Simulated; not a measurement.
Level of theory: DFT PBE, scalar-relativistic, plane waves, PAW. All cells share a 420 eV cutoff and Γ-centred k meshes spaced about 0.3 Å⁻¹ or finer (0.25 for metals, 2π included). No spin polarisation in the final relaxations.

All energies are static (0 K, no zero-point motion). All come from trial cells, and lower structures may exist.

Problem. Which of these relaxed structures of ZnCd2Te3 is the lowest in energy?
A.

Space group P3m1 (No. 156). a = 4.572 Å, b = 4.572 Å, c = 11.256 Å, α = 90.00°, β = 90.00°, γ = 120.00°
| atom | site | symmetry | x | y | z |
| --- | --- | --- | --- | --- | --- |
| Zn | 1a | 3m. | 0.0000 | 0.0000 | 0.9991 |
| Cd | 1c | 3m. | 0.6667 | 0.3333 | 0.6746 |
| Cd | 1b | 3m. | 0.3333 | 0.6667 | 0.3288 |
| Te | 1b | 3m. | 0.3333 | 0.6667 | 0.5821 |
| Te | 1c | 3m. | 0.6667 | 0.3333 | 0.9285 |
| Te | 1a | 3m. | 0.0000 | 0.0000 | 0.2369 |

B.

Space group Cc (No. 9). a = 7.918 Å, b = 13.743 Å, c = 7.903 Å, α = 90.00°, β = 109.29°, γ = 90.00°
```csv
atom,site,symmetry,x,y,z
Zn,4a,1,0.9995,0.0800,0.9993
Cd,4a,1,0.9993,0.4158,0.0000
Cd,4a,1,0.5006,0.2538,0.9997
Te,4a,1,0.6406,0.0843,0.8827
Te,4a,1,0.6156,0.4249,0.8614
Te,4a,1,0.1195,0.2404,0.8819
```

Solution. B. It has Zn and Cd ordered on zinc blende sites, space group Cc (No. 9); the next, A, with Zn and Cd ordered on zinc blende sites, space group P3m1 (No. 156), lies 11 meV/atom higher. Counting Te atoms around Cd and Zn (those within 1.25 times the shortest such distance or 1.15 times the sum of covalent radii, 1.27 where that leaves under three), the lowest and the next both have Zn 4, Cd 4.

Spin–orbit coupling, which can matter for Te, is left out. With atoms moved at random, Cc came back. Without a clear test, and held by symmetry: P3m1.

Some structure types and database cells were kept out of the candidates from the start, so a known form may be missing.

Cost: 4 of the runs behind this (PBE cell relaxation; inputs of 6 to 12 atoms) needed 41 s to 11 min of wall time each, on one thread of Arm Neoverse V2. Launch command: `dft run input.yaml --threads 1 --pin off --max-ram 2560MiB --backend cpu --events-out ev --progress --plain --runs-dir out`. The hosts were shared, and the program was a development build.
